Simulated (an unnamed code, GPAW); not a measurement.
## A script for Te2Pd (PBE in single-zeta orbitals)

These are simulated results from GPAW 26.7.0, not measurements. The cell was built from a prototype and was relaxed with r2SCAN in plane waves (unnamed code). It may be hypothetical. It is a single sheet, repeated along a and b, with vacuum along c. All runs are without spin polarisation.

In-plane lattice: a = 3.988 Å, b = 3.988 Å, γ = 120.0°; thickness between the outer nuclei 2.78 Å. Pd is surrounded by 6 Te at 2.69 Å; Te is surrounded by 3 Pd at 2.69 Å.

The basis is minimal: single zeta, one radial function for each shell that the log's basis lists. It describes the filled bands fairly and the empty ones poorly.

run.py reads:

```python
import json
from ase import Atoms
from gpaw import GPAW, PW, FermiDirac

atoms = Atoms(['Pd', 'Te', 'Te'],
              cell=[[3.987589, -0.0, -0.0], [-1.993795, 3.453354, 0.0], [-0.0, 0.0, 30.618455]],
              scaled_positions=[[0.0, 0.0, 0.29394], [0.333333, 0.666667, 0.339366], [0.666667, 0.333333, 0.248515]],
              pbc=True)
calc = GPAW(mode='lcao', basis='sz(dzp)', h=0.2, xc='PBE', kpts={'size': (6, 6, 1), 'gamma': True},
            occupations=FermiDirac(0.02), maxiter=100, legacy_gpaw=True, txt='gpaw.txt')
atoms.calc = calc
res = {'energy': atoms.get_potential_energy(force_consistent=True)}
res['electrons'] = calc.get_number_of_electrons()
res['k'] = calc.get_ibz_k_points().tolist()
res['levels'] = [calc.get_eigenvalues(kpt=i).tolist() for i in range(len(res['k']))]
points = [[0.0, 0.0, 0.0], [0.5, 0.0, 0.0], [0.333333, 0.333333, 0.0], [0.0, 0.216146, 0.0], [0.2, 0.0, 0.0]]
bands = calc.fixed_density(kpts=points, symmetry='off', txt='bands.txt')
res['points'] = [bands.get_eigenvalues(kpt=i).tolist() for i in range(len(points))]
json.dump(res, open('results.json', 'w'))
print('free energy (eV):', round(res['energy'], 5))
```

Command: `python run.py`.

The log gpaw.txt, trimmed of paths, versions and times, then the last line on the terminal. An iter line gives the energy in eV and the logarithms of the changes of orbitals (plane waves alone) and density (c: converged):

```
___ ___ ___ _ _ _
 |   |   |_  | | | |

 | | | | | . | | | |

 |__ |  _|___|_____|  26.7.0
 |___|_|

Input parameters:
  basis: sz(dzp)
  h: 0.2
  kpts: {gamma: True,
         size: (6, 6, 1)}
  maxiter: 100
  mode: lcao
  occupations: {fixmagmom: False,
                name: fermi-dirac,
                width: 0.02}
  xc: PBE

System changes: positions, numbers, cell, pbc, initial_charges, initial_magmoms

Initialize ...

species:
  Pd:
    name:    Palladium
    Z:       46.0
    valence: 16
    core:    30
    charge:  0.0  # [|e|]
    compensation charges:
      type: gauss
      rc: 0.38  # [Å]
      lmax: 2
    cutoffs:
      filter: 2.38  # [Å]
      core: 2.28  # [Å]
    projectors
    | kind |    occ | energy [eV] | rcut [Å] |

    |------|--------|-------------|----------|

    |   5s |  0.000 |      -3.315 |    1.228 |

    |   4p |  6.000 |     -51.209 |    1.360 |

    |   5p |  0.000 |      -0.314 |    1.360 |

    |   4d | 10.000 |      -4.047 |    1.228 |

    |    s |        |      23.896 |    1.228 |

    |    d |        |      23.165 |    1.228 |

    LCAO basis set for Pd:
      Name: sz(dzp)
      Number of radial functions: 4
      Number of spherical harmonics: 12
        l=0, rc=10.0312 Bohr: 5s-sz confined orbital
        l=1, rc=3.5312 Bohr: 4p-sz confined orbital
        l=1, rc=16.0000 Bohr: 5p-sz confined orbital
        l=2, rc=6.2031 Bohr: 4d-sz confined orbital
      Number of RI-basis functions 0

  Te:
    name:    Tellurium
    Z:       52.0
    valence: 6
    core:    46
    charge:  0.0  # [|e|]
    compensation charges:
      type: gauss
      rc: 0.36  # [Å]
      lmax: 2
    cutoffs:
      filter: 2.09  # [Å]
      core: 3.17  # [Å]
    projectors
    | kind |    occ | energy [eV] | rcut [Å] |

    |------|--------|-------------|----------|

    |   5s |  2.000 |     -15.089 |    1.180 |

    |   5p |  4.000 |      -5.955 |    1.196 |

    |    s |        |      12.123 |    1.180 |

    |    p |        |      21.256 |    1.196 |

    |    d |        |       0.000 |    1.238 |

    LCAO basis set for Te:
      Name: sz(dzp)
      Number of radial functions: 2
      Number of spherical harmonics: 4
        l=0, rc=6.2500 Bohr: 5s-sz confined orbital
        l=1, rc=8.0156 Bohr: 5p-sz confined orbital
      Number of RI-basis functions 0

Reference energy: -506808.857586  # eV

Spin-paired calculation

Convergence criteria:
 Maximum [total energy] change in last 3 cyles: 0.0005 eV / valence electron
 Maximum integral of absolute [dens]ity change: 0.0001 electrons / valence electron
 Maximum integral of absolute [eigenst]ate change: 4e-08 eV^2 / valence electron
 Maximum number of scf [iter]ations: 100
 (Square brackets indicate name in SCF output, whereas a 'c' in
 the SCF output indicates the quantity has converged.)

Symmetries present (total): 1

  ( 1  0  0)
  ( 0  1  0)
  ( 0  0  1)

36 k-points: 6 x 6 x 1 Monkhorst-Pack grid + [1/12,1/12,0.000000]
20 k-points in the irreducible part of the Brillouin zone
       k-points in crystal coordinates                weights
   0:     0.00000000    0.00000000    0.00000000          1/36
   1:     0.00000000    0.16666667    0.00000000          2/36
   2:     0.00000000    0.33333333    0.00000000          2/36
   3:     0.00000000    0.50000000    0.00000000          1/36
   4:     0.16666667   -0.33333333    0.00000000          2/36
   5:     0.16666667   -0.16666667    0.00000000          2/36
   6:     0.16666667    0.00000000    0.00000000          2/36
   7:     0.16666667    0.16666667    0.00000000          2/36
   8:     0.16666667    0.33333333    0.00000000          2/36
   9:     0.16666667    0.50000000    0.00000000          2/36
          ...
  19:     0.50000000    0.50000000    0.00000000          1/36

Wave functions: LCAO
  Diagonalizer: Serial LAPACK
  Atomic Correction: dense with blas
  Data-type: complex

Occupation numbers: Fermi-Dirac:
  width: 0.0200  # eV

Eigensolver
   LCAO using direct dense diagonalizer

Densities:
  Coarse grid: 16*16*152 grid
  Fine grid: 32*32*304 grid
  Total Charge: 0.000000

Density mixing:
  Method: separate
  Backend: msr1
  Linear mixing parameter: 0.05
  old densities: 10
  Width of damping distribution: 1.1
  Damping of long wavelength oscillations: 20

Hamiltonian:
  XC and Coulomb potentials evaluated on a 32*32*304 grid
  Using the PBE Exchange-Correlation functional
  Interpolation: tri-quintic (5. degree polynomial)
  Poisson solver: FastPoissonSolver using
    Stencil: 8*3+1=25 point O(h^6) finite-difference Laplacian
    FFT axes: [np.int64(0), np.int64(1), np.int64(2)]
    FST axes: []

XC parameters: PBE with 2 nearest neighbor stencil

Total number of cores used: 1

Number of atoms: 3
Number of atomic orbitals: 20
Number of bands in calculation: 20
Number of valence electrons: 28
Bands to converge: occupied
Positions:
   0 Pd     0.000000    0.000000    8.999989    ( 0.0000,  0.0000,  0.0000)
   1 Te    -0.000002    2.302237   10.390863    ( 0.0000,  0.0000,  0.0000)
   2 Te     1.993796    1.151117    7.609145    ( 0.0000,  0.0000,  0.0000)

Unit cell:
           periodic     x           y           z      points  spacing
  1. axis:    yes    3.987589   -0.000000   -0.000000    16     0.2158
  2. axis:    yes   -1.993795    3.453354    0.000000    16     0.2158
  3. axis:    yes   -0.000000    0.000000   30.618455   152     0.2014

  Lengths:   3.987589   3.987590  30.618455
  Angles:   90.000000  90.000000 120.000002

Effective grid spacing dv^(1/3) = 0.2213

iter:   1   -11.613741        c
iter:   2   -10.418786        c -1.13
iter:   3    -8.868840        c -1.22
iter:   4    -8.690706        c -1.45
iter:   5    -8.676990        c -2.00
iter:   6    -8.676822c       c -2.77
iter:   7    -8.677203c       c -2.92
iter:   8    -8.676314c       c -2.84
iter:   9    -8.676316c       c -3.74
iter:  10    -8.676307c       c -3.84
iter:  11    -8.676307c       c -4.80c

Converged after 11 iterations.

Energy contributions relative to reference atoms: (reference = -506808.857586)

Kinetic:        -36.449768
Potential:      +31.008849
External:        +0.000000
XC:              -3.396721
Entropy (-ST):   -0.000001
Local:           +0.161333
SIC:             +0.000000
--------------------------
Free energy:     -8.676308
Extrapolated:    -8.676307

Showing only first 2 kpts
 Kpt  Band  Eigenvalues  Occupancy
  0    12     -2.61042    1.99995
  0    13     -2.61021    1.99995
  0    14     -1.01595    0.00000
  0    15     -1.01521    0.00000

  1    12     -3.06560    2.00000
  1    13     -2.87635    2.00000
  1    14     -2.16195    0.00002
  1    15     -1.16450    0.00000

Fermi level: -2.39709

Gap: 0.448 eV
Transition (v -> c):
  (s=0, k=0, n=13, [0.00, 0.00, 0.00]) -> (s=0, k=1, n=14, [0.00, 0.17, 0.00])
Direct/indirect transitions are different
Direct gap: 0.714 eV
Transition at: (s=0, k=1, n=13, [0.00, 0.17, 0.00])

free energy (eV): -8.67631
```

The gap in the log is over the mesh alone; results.json adds the listed points. PBE in single-zeta orbitals gives a gap of 0.17 eV. On the same cell, plane-wave PBE (unnamed code, 12×12×1 k points and the special points) gives a gap of 0.20 eV and r2SCAN a gap of 0.33 eV; on shared hosts these took about 20 and 55 core-seconds on the 3-atom cell. Spin-orbit coupling, left out in all these runs, can cut or reorder the gap by tenths of an eV, up to about 1 eV with Pb or Bi.

Spin-orbit coupling is left out, which matters wherever the heavy atoms make up the band edges.
